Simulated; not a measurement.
# CsLiCr2Te2S3: competing structures

The calculation used an electronic-structure code, DFT PBE, scalar-relativistic, plane waves, PAW. Settings: cutoff 420 eV, Γ-centred meshes spaced at most about 0.3 Å⁻¹, and about 0.25 Å⁻¹ or finer for metals (2π included), Gaussian smearing. Spin is collinear in cells that carry moments; the others ran without spin or lost their moments.

Formation energies are uncorrected and refer to the elements' standard structures at the same level.

All energies are static (0 K, no zero-point motion). Only the structures computed here compete, so a lower one can exist. The k mesh leaves some 4 meV/atom of noise in the energy of each metallic cell. No dispersion correction is applied, so the spacing and binding between layers, chains or molecules are poorly described (P1 at 24.1 Å³/atom, P3m1 at 23.8 Å³/atom, P4mm, P3m1 at 23.7 Å³/atom, P3m1 at 21.9 Å³/atom), and this can change margins and order among such cells. These runs have no spin–orbit coupling, which can matter for Te. Kohn–Sham gaps at this level usually fall short of measured ones. The missing spin–orbit coupling can work the other way here. No Hubbard U is applied to the 3d shell of Cr. The reference forms of S and Te are held partly by dispersion forces, which this level lacks. Another magnetic order may lie lower.

Invented guesses were relaxed alike, and ends that match in structure, energy and magnetic state were merged. ΔE counts from the first row. Coordination counts S or Te atoms around Cr, Cs and Li (for each partner element, those within 1.25 times its shortest distance or 1.15 times the sum of covalent radii, where it is the nearest in units of that sum or under 1.3; a plus sign parts groups by distance over the sum of covalent radii; a slash parts the counts of unlike sites). The ends were matched against large subsets of the Crystallography Open Database and the Materials Project, so a missing match doesn't prove that a structure is unreported.

```
 #                                              reached from  type and space group  atoms  Å³/atom          coordination  ΔE (meV/atom)  gap on mesh (eV)                                                   moments  in databases
 1        a relaxed cell, shaken at random and relaxed again            P1 (No. 1)     18     24.1  Cs 6/6+1, Li 6, Cr 6              0              0.00                                          parallel, 2.7 μB      no match
 2                      a relaxed cell of the earlier search        P3m1 (No. 156)      9     23.8      Cs 6, Li 6, Cr 6             17              0.00                                          parallel, 2.7 μB      no match
 3        a relaxed cell, shaken at random and relaxed again            P1 (No. 1)      9     30.4   Cs 11, Li 4, Cr 4/5             28              0.00                                          parallel, 2.4 μB      no match
 4  Li/Cr ordered on a cell of La3TaO7 and Te/S/vacancy on O            Pm (No. 6)      9     27.1      Cs 6, Li 6, Cr 6             29              0.46                                          parallel, 2.8 μB      no match
 5                      a relaxed cell of the earlier search            Cm (No. 8)      9     29.3     Cs 11, Li 5, Cr 4             69              0.00        parallel, 2.0 μB, with smaller opposite ones on Te      no match
 6                       Te/S ordered on a cell of BaSm2CoO5         C2/m (No. 12)      9     24.8   Cs 12, Li 2+2, Cr 6             70              0.00        parallel, 2.6 μB, with smaller opposite ones on Te      no match
 7                                      KBe2BO3F2 type (R32)         R32 (No. 155)      9     29.2    Cs 6+6, Li 3, Cr 4             78              0.00        parallel, 2.1 μB, with smaller opposite ones on Te      no match
 8                       a cell proposed by chemical analogy         P4mm (No. 99)      9     27.0     Cs 12, Li 4, Cr 5            134              0.00                                          parallel, 2.6 μB      no match
 9                                               random cell            Cm (No. 8)      9     29.6     Cs 11, Li 5, Cr 4            138              0.00                                                      none      no match
10                       a cell proposed by chemical analogy        P3m1 (No. 156)      9     23.7  Cs 3+3, Li 3+3, Cr 6            158              0.00  parallel, 2.7 μB, with smaller opposite ones on S and Te      no match
11                       a cell proposed by chemical analogy         Pmmm (No. 47)      9     26.1    Cs 8+4, Li 4, Cr 5            188              0.00  parallel, 2.4 μB, with smaller opposite ones on S and Te      no match
12                      a relaxed cell of the earlier search        P3m1 (No. 156)      9     21.9      Cs 6, Li 6, Cr 6            245              0.00                                                      none      no match
```

The lowest: Space group P1 (No. 1), triclinic, a = 3.675 Å, b = 6.258 Å, c = 18.879 Å, α = 89.9°, β = 89.7°, γ = 90.0°. Cs on its first site has 3 S at 3.59–3.64 Å, 6 Cs at 3.66–3.67 Å, 3 Te at 3.74 Å, 1 Cr at 4.65 Å and 1 Te at 4.66 Å; around Li on its first site lie 6 S at 2.62–2.67 Å; Cr on its first site is surrounded by 3 S at 2.41–2.42 Å and 3 Te at 2.74 Å; Te on its first site has 2 Te at 2.96 Å, 2 Te at 3.67 Å and 3 Cs at 3.74–3.83 Å; S on its first site is surrounded by 3 Cr at 2.45–2.46 Å and 3 Li at 2.64–2.65 Å; 13 more sites not described. Its energy over the elements is −0.66 eV/atom. It lies below the elements, which doesn't yet make it stable against other compounds or structures. An observed structure of this formula, if there is one, may be missing.

```cif
data_structure
_symmetry_space_group_name_H-M 'P1'
_symmetry_Int_Tables_number 1
_cell_length_a 3.6747
_cell_length_b 6.2585
_cell_length_c 18.8786
_cell_angle_alpha 89.930
_cell_angle_beta 89.720
_cell_angle_gamma 89.997
_cell_volume 434.17
loop_
_atom_site_label
_atom_site_type_symbol
_atom_site_symmetry_multiplicity
_atom_site_Wyckoff_symbol
_atom_site_fract_x
_atom_site_fract_y
_atom_site_fract_z
_atom_site_occupancy
Cs1 Cs 1 a 0.00702 0.99658 0.60964 1
Cs2 Cs 1 a 0.50623 0.49563 0.63737 1
Li1 Li 1 a 0.49757 0.83290 0.98554 1
Li2 Li 1 a 0.99760 0.33501 0.98513 1
Cr1 Cr 1 a 0.99390 0.00068 0.13453 1
Cr2 Cr 1 a 0.49393 0.50024 0.13461 1
Cr3 Cr 1 a 0.00147 0.66940 0.83098 1
Cr4 Cr 1 a 0.50140 0.16737 0.83340 1
Te1 Te 1 a 0.01027 0.59621 0.46271 1
Te2 Te 1 a 0.51068 0.22697 0.45459 1
Te3 Te 1 a 0.49158 0.83669 0.22777 1
Te4 Te 1 a 0.99165 0.33648 0.22784 1
S1 S 1 a 0.99971 0.99979 0.90043 1
S2 S 1 a 0.49974 0.50461 0.89926 1
S3 S 1 a 0.99553 0.66614 0.07188 1
S4 S 1 a 0.49551 0.16656 0.07160 1
S5 S 1 a 0.50316 0.84068 0.76492 1
S6 S 1 a 0.00305 0.32804 0.76778 1
```

The second: Space group P3m1 (No. 156), trigonal, a = 3.604 Å, c = 19.067 Å. Cs is surrounded by 3 S at 3.38 Å, 6 Cs at 3.60 Å and 3 Te at 3.77 Å; Li is surrounded by 6 S at 2.63–2.66 Å; Cr on its first site is surrounded by 3 S at 2.40 Å and 3 Te at 2.74 Å; Te on its first site has 6 Te at 3.60 Å and 3 Cs at 3.77 Å; around S on its first site lie 3 Cr at 2.45 Å and 3 Li at 2.63 Å; 4 more sites not described. Counting S or Te atoms around Cr, Cs and Li, the first has Cs 6/6+1, Li 6, Cr 6 and the second has Cs 6, Li 6, Cr 6. The first holds Te–Te chains (shortest 2.96 Å); in the second the shortest Te–Te distance is 3.60 Å. Cells relaxed within their symmetry can be saddle points. Some candidate types were left out of the draw beforehand, so a known form may be missing.
